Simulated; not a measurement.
Ge$_{2}$Pt$_{3}$: computed properties

Theory: DFT PBE, scalar-relativistic, plane waves, PAW.

Plane waves to 420 eV, a k mesh through Γ of 10×10×6 on the computed 5-atom cell and Gaussian smearing (0.10 eV); no spin polarisation.

The structure is relaxed at this level of theory with its symmetry kept, and needn't be the ground state of this composition.

```cif
data_structure
_symmetry_space_group_name_H-M 'P4mm'
_symmetry_Int_Tables_number 99
_cell_length_a 3.8580
_cell_length_b 3.8580
_cell_length_c 6.2466
_cell_angle_alpha 90.000
_cell_angle_beta 90.000
_cell_angle_gamma 90.000
_cell_volume 92.98
loop_
_atom_site_label
_atom_site_type_symbol
_atom_site_symmetry_multiplicity
_atom_site_Wyckoff_symbol
_atom_site_fract_x
_atom_site_fract_y
_atom_site_fract_z
_atom_site_occupancy
Ge1 Ge 1 a 0.00000 0.00000 0.71587 1
Ge2 Ge 1 b 0.50000 0.50000 0.27444 1
Pt1 Pt 2 c 0.50000 0.00000 0.97450 1
Pt2 Pt 1 a 0.00000 0.00000 0.33068 1
```

| Item | Value |
| --- | --- |
| Space group | P4mm (No. 99) |
| Volume per atom | 18.60 Å³ |
| Formation energy from the elements' standard states (uncorrected) | -0.367 eV/atom |
| Kohn–Sham band gap | none (metal) |
| Density of states at the Fermi level | 1.0 states/eV per cell |
| Orbital (Löwdin) character within 0.5 eV of the Fermi level | Pt 5d 45 %, Ge 4p 37 %, Ge 4s 8 %, unprojected 6 % |
| Bader charge by site (e) | Ge (1 in the cell) 0.72, Ge (1 in the cell) 0.67, Pt (2 in the cell) -0.44, Pt (1 in the cell) -0.50 |

Spin-orbit coupling is left out, which matters for the bands of heavy elements.

The cell was found from a structure generator's guess, not taken from experiment. Löwdin shares on free-atom orbitals overweight diffuse shells.

Wall times with 5 atoms in the input, where recorded: PBE single point, 5.1 min; PBE cell relaxation, 5.4 min. They ran on one thread of Intel Xeon at 2.5 GHz (Skylake/Cascade Lake). Launch command: `dft run input.yaml --threads 1 --pin off --max-ram 2560MiB --backend cpu --events-out ev --progress --plain --runs-dir out`. Each time covers all that its run computed. The hosts were shared, and the program was a development build.
